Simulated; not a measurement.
**What DFT gives for Rb₂PdI₂Cl₄**

```xyz
9
Lattice="-4.0861 4.0658 4.4600 4.1323 -4.0943 4.5276 4.0960 4.1041 -4.4858" Properties=species:S:1:pos:R:3 pbc="T T T"
I     4.1119    4.0747   -1.3718
I     4.0814    4.0924    1.3356
Cl    1.7256    1.5657    0.0650
Cl    6.5893    1.6254   -0.0285
Cl    2.4982    2.4711    4.5605
Cl   -2.3970    2.4589    4.4560
Rb   -0.0908    4.0540    2.2599
Rb    4.1167    0.0145    2.2855
Pd   -4.0257    4.0178    4.4646
```

Method: PBE, no spin polarisation; PAW, plane waves to 420 eV, 3×3×3 (shifted by 0.5, 0, 0.5 steps) mesh, fermi-dirac occupations (width 0.1 eV), atoms fixed.

Task: Where is the largest force?

Result: The largest is on Pd9: 1.13 eV/Å, components (-0.68, 0.90, 0.02). It makes 171° with the line to a nearest neighbour, Cl6 at 2.25 Å, pointing away from it.

Task: Metal or insulator? Give the gap.

Result: The gap on the k mesh is 1.59 eV; the mesh may miss the band edges, so the true gap of this level can be smaller.

Task: What do density and ELF say about some of the short contacts?

Result: Cl–Pd at 2.25 Å: least valence density 0.70 e/Å³ and ELF 0.35 there. I–I at 2.71 Å: least valence density 0.49 e/Å³ and ELF 0.61 there. I–Pd at 3.11 Å: least valence density 0.18 e/Å³ and ELF 0.19 there. Both are smooth PAW fields, read partly inside the augmentation spheres.

Task: What does the stress say?

Result: The pressure is 0.6 GPa (compression positive), so with the atoms held at these fractions the cell would first expand; the forces are large, so a full relaxation may end otherwise. The principal stresses 0.0, 0.7, 1.2 GPa differ, so its shape would change too.

Task: Is it stable against the elements?

Result: -1.07 eV an atom against the elements' usual phases (free molecules for gases, crystals otherwise, with no correction for O₂ or N₂), so it is bound against them; other compounds may still compete. Relaxing would lower it.

Task: Which orbitals make up the band edges?

Result: Within 0.7 eV of the edges, the states project mainly on I p (38 %), Cl p (32 %) and Pd d (28 %) below the gap and on I p (38 %), Cl p (31 %) and Pd d (25 %) above it.

Origin: a cell with some sites substituted, so it need not be a known compound. Caveats: an odd or shifted mesh can miss the band edges, so this level's true gap may be smaller; no spin-orbit coupling, which can shift this gap by tenths of an eV.

Timing: the run behind this (9 atoms in its input) needed 10 s of wall time on 2 threads (processor not recorded). The program was a development build.
